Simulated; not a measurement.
Calculated gradients around a point defect for PbSe with indium replacing Pb

Defect: indium replacing Pb, cell charge +1, 54 atoms; a supercell of PbSe (rock salt type, Fm-3m) built from an entry of the Crystallography Open Database (COD), with the ions relaxed around the defect (PBE).

Space group Fm-3m (No. 225); a = 18.3639 Å.

| site | Wyckoff | site symmetry | x | y | z |
| --- | --- | --- | --- | --- | --- |
| In | 4a | m-3m | 0.0000 | 0.0000 | 0.0000 |
| Pb2 | 48h | m.m2 | 0.1668 | 0.1668 | 0.0000 |
| Pb5 | 32f | .3m | 0.3330 | 0.1670 | 0.1670 |
| Pb15 | 24e | 4m.m | 0.5000 | 0.5000 | 0.3319 |
| Se28 | 32f | .3m | 0.1663 | 0.1663 | 0.1663 |
| Se30 | 24e | 4m.m | 0.5000 | 0.5000 | 0.1558 |
| Se32 | 48i | m.m2 | 0.5000 | 0.3342 | 0.3342 |
| Se41 | 4b | m-3m | 0.5000 | 0.5000 | 0.5000 |

One atom of each set is listed; the run and its k-mesh use a cell of 54 atoms with edges of 12.99, 12.99, 12.99 Å.

The numbers come from a DFT calculation (r2SCAN, plane waves and PAW, scalar-relativistic, 500 eV cutoff, Γ-centred 2×2×2 k-points, Fermi–Dirac smearing 0.01 eV, cell charge +1).

V_zz is the principal component of the electric field gradient with the largest magnitude, η = (V_xx − V_yy)/V_zz and C_Q = eQV_zz/h.

Moments used: Q(115In) = 772.0 mb. A dash for C_Q marks nuclei without such a moment.

**Question.** What gradients do the nuclei at and around the defect feel?

**Answer.** The run is not spin-polarised.

```tsv
site	atoms alike	distance (Å)	to the next image (Å)	V_zz (10²¹ V/m²)	η	C_Q (MHz)
In	1	0.00	12.99	0.00	–	0
Se30	6	2.86	11.15	7.43	0.00	–
Pb2	12	4.33	8.65	-2.15	0.81	–
Se28	8	5.29	9.19	0.049	0.00	–
Pb15	6	6.09	9.69	12.11	0.00	–
Se32	12	6.85	6.85	-1.14	0.78	–
Pb5	8	7.50	7.50	-0.059	0.00	–
Se41	1	9.18	9.18	0.00	–	–
```

In the pure host every site is cubic and has no gradient, so all of these come from the defect and its images; values under about 0.05 can also be noise of the relaxation.

The impurity has 6 Se at 2.86 Å.

The defect repeats with the cell of 54 atoms, so it feels its images. Se32, Pb5 and Se41 lie about as near to a second image as to the first, so V_zz and η there (zeros too) aren't those beside a lone defect. The relaxation keeps the site symmetry m-3m of the start, so the impurity can't leave its site; a start off the site could end lower. A uniform background compensates the cell's charge. Spin–orbit coupling is left out, which by the program's warning shifts gradients at and beside heavy atoms such as Pb by some per cent, and by up to a factor of two. With a gap of 0.4 eV on this mesh, small gradients can still move by 0.1 × 10²¹ V/m² or more as the k-mesh gets denser.

The run took 3.6 min of wall time (14 min of CPU time) and 7.8 GiB at its peak, on 4 threads of Arm Neoverse V1 (aarch64; 8 cores open to the job, memory cap 10.0 GiB, no GPU), a shared host with a load of 0.6 a core.
